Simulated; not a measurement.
All numbers below come from DFT PBE, scalar-relativistic, plane waves, PAW. All cells share a 420 eV cutoff and Γ-centred k meshes spaced at most about 0.3 Å⁻¹ (about 0.25 or finer for metals, 2π included). No spin polarisation.

These are static total energies at zero pressure.

Two relaxed structures of CaAlBrCl₃:

A.

Space group Cm (No. 8). a = 12.446 Å, b = 4.622 Å, c = 6.445 Å, α = 90.00°, β = 101.64°, γ = 90.00°
| atom | site | symmetry | x | y | z |
| --- | --- | --- | --- | --- | --- |
| Ca | 2a | m | 0.0348 | 0.0000 | 0.8806 |
| Al | 2a | m | 0.3569 | 0.0000 | 0.3568 |
| Br | 2a | m | 0.1350 | 0.5000 | 0.7499 |
| Cl | 2a | m | 0.4097 | 0.0000 | 0.0301 |
| Cl | 2a | m | 0.1718 | 0.0000 | 0.2683 |
| Cl | 2a | m | 0.3918 | 0.5000 | 0.4642 |

B.

Space group P3m1 (No. 156). a = 4.033 Å, b = 4.033 Å, c = 13.478 Å, α = 90.00°, β = 90.00°, γ = 120.00°
```tsv
atom	site	symmetry	x	y	z
Ca	1a	3m.	0.0000	0.0000	0.9964
Al	1b	3m.	0.3333	0.6667	0.5095
Br	1c	3m.	0.6667	0.3333	0.3994
Cl	1c	3m.	0.6667	0.3333	0.8891
Cl	1b	3m.	0.3333	0.6667	0.1040
Cl	1a	3m.	0.0000	0.0000	0.6014
```

Problem. Which is lower in energy, and by how much?

Solution. A is lower, by 15 meV/atom. A has space group Cm (No. 8), 30.3 Å³/atom and no gap on its mesh; B has space group P3m1 (No. 156), 31.6 Å³/atom and no gap. Counting Br or Cl atoms around Al and Ca (for each partner element, those within 1.25 times its shortest distance or 1.15 times the sum of covalent radii, where it is the nearest in units of that sum or under 1.3), A has Ca 6, Al 4 and B has Ca 6, Al 6. In A, Ca has 1 Cl at 2.73 Å, 2 Br at 2.83 Å and 3 Cl at 2.91–3.05 Å; Al is surrounded by 4 Cl at 2.26–2.43 Å; Br has 2 Ca at 2.83 Å; Cl on its first site has 1 Al at 2.33 Å and 2 Ca at 3.05 Å; 2 more sites not described. In B, Ca has 6 Cl at 2.74 Å; Al is surrounded by 3 Cl at 2.64 Å and 3 Br at 2.76 Å; around Br lie 3 Al at 2.76 Å; Cl on its first site has 3 Ca at 2.74 Å; 2 more sites not described. Both come from invented guesses. The lowest form computed isn't among them: it has space group P1 (No. 1), 31.3 Å³/atom and lies 80 meV/atom below the best shown.

For metals, differences of a few meV/atom aren't resolved. No dispersion correction is applied, so the spacing and binding between layers, chains or molecules are poorly described (P3m1), and this can change margins and order among such cells. In Cm, P3m1 an odd number of electrons in the primitive cell allows no gap without spin; a larger cell or a magnetic state could open one. A magnetic state wasn't ruled out in cells without spin, among them Cm, P3m1. Cells relaxed within their symmetry can be saddle points. Some structure types and database cells were kept out of the candidates from the start, so a known form may be missing.
